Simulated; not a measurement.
All-electron DFT: SrLuO2

This is artificial SrLuO2 built from the Cu3Au structure, one site taken by a third element and then distorted.

PBE, LAPW, all electrons, scalar-relativistic, point nuclei. Coarse mesh: 2×2×2 (half-step shift), σ = 0.15 eV (Fermi–Dirac). In metals such a mesh can move stress, forces and moments by their own size. The run is spin-unpolarised. The cell's electron count is odd, so a run with spin could end lower. Atoms are numbered as listed.

Lattice vectors (Å):
```
 3.4666 -0.0201  0.0374
-0.0201  3.4852 -0.1945
 0.0374 -0.1945  3.5283
```

```csv
atom,x,y,z (fractional)
Sr1,0.4175,0.5200,0.9210
Lu2,0.4161,0.0288,0.4404
O3,0.9447,0.6214,0.3915
O4,0.8660,0.0962,0.9482
```

Forces (eV/Å): Sr1 (-0.371, 2.227, 0.526); Lu2 (0.389, -1.085, -1.225); O3 (0.303, 0.011, 1.742); O4 (-0.321, -1.153, -1.043).

Stress tensor (GPa, compression positive):
```
-18.63  -3.08   1.22
 -3.08 123.98  39.00
  1.22  39.00 117.02
```

```yaml
All-electron_E_−_TS_for_this_scheme: -486903.904 eV
Pressure: 74.12 GPa
Largest_force: 2.318 eV/Å
```

The same functional by all-electron full-potential LAPW, scalar-relativistic valence, Dirac core shells, point nucleus gives 74.16 GPa and force components within 0.001 eV/Å of those above. Absolute energies of the two aren't comparable.

(1) Now r2SCAN by all-electron PAW datasets generated for the cell without frozen cores, scalar-relativistic, point nucleus at the same geometry. How do the results move?

Answers

(1) Beside PBE, the pressure decreases by 3.54 GPa to 70.58 GPa, and the forces move by 0.193 eV/Å (r.m.s. over the atoms).

```csv
atom,Fx (eV/Å),Fy (eV/Å),Fz (eV/Å)
Sr1,-0.407,2.477,0.598
Lu2,0.422,-1.085,-1.279
O3,0.374,-0.039,1.841
O4,-0.390,-1.353,-1.160
```
